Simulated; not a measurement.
Computed with DFT PBE, scalar-relativistic, plane waves, PAW. All cells share a 420 eV cutoff and Γ-centred k meshes spaced at most about 0.3 Å⁻¹ (about 0.25 or finer for metals, 2π included). Spin is collinear in cells that carry moments; the others ran without spin or lost their moments.

Temperature and zero-point effects are left out.

Compare these two cells of TiSiTe4, each relaxed at this level.

A. (parallel moments up to 0.6 μB)

```
Ti Si Te
1.0
     6.11929    0.00000    0.00000
    -3.05964    5.29946    0.00000
     0.00000    0.00000    7.48299
Ti Si Te
1 1 4
Direct
  0.00000 0.00000 0.16234
  0.00000 0.00000 0.48518
  0.50000 0.00000 0.26414
  0.00000 0.50000 0.26414
  0.50000 0.50000 0.26414
  0.00000 0.00000 0.79909
```

B. (no moments)

```
Ti Si Te
1.0
     2.54878   -5.76077    0.00000
     2.54878    5.76077    0.00000
     0.00000    0.00000    5.17635
Ti Si Te
1 1 4
Cartesian
  0.0000 0.0000 0.0000
  2.5488 0.0000 2.5882
  2.5488 -1.5575 0.0000
  2.5488 4.1900 2.5882
  2.5488 -4.1900 2.5882
  2.5488 1.5575 0.0000
```

Problem. Which would you expect to be lower, and how large is the difference?

Solution. B is lower, by 203 meV/atom. A has space group P6mm (No. 183), 40.4 Å³/atom and no gap on its mesh; B has space group Cmmm (No. 65), 25.3 Å³/atom and no gap. The shortest distance is 2.35 Å (Si–Te) in A and 2.99 Å (Ti–Te) in B. Their magnetic states differ too. Even the lower one lies +0.09 eV/atom against the reference forms of the elements (uncorrected), so neither is stable at this level. In A, around Ti lie 1 Si at 2.42 Å, 1 Te at 2.72 Å and 6 Te at 3.15 Å; around Si lie 1 Te at 2.35 Å, 1 Ti at 2.42 Å and 6 Te at 3.48 Å; Te on a site of symmetry 2mm has 4 Te at 3.06 Å, 2 Ti at 3.15 Å and 2 Si at 3.48 Å; 1 more site not described. In B, around Ti lie 8 Te at 2.99–3.03 Å; Si is surrounded by 8 Te at 2.99–3.02 Å; Te on its first site has 2 Ti at 2.99 Å, 2 Si at 3.02 Å and 1 Te at 3.11 Å; 1 more site not described. Both come from invented guesses. The lowest form computed isn't among them: it has Ti and Si ordered on rutile sites, space group Cmmm (No. 65), 28.8 Å³/atom and lies 238 meV/atom below the best shown.

Weakly bound directions are ill-defined at this level, which has no dispersion term (Cmmm), and this can change margins and order among such cells. These runs have no spin–orbit coupling, which can matter for Te. The magnetic state reached may not be the lowest. Cells relaxed within their symmetry can be saddle points. Some candidate types were left out of the draw beforehand, so a known form may be missing.
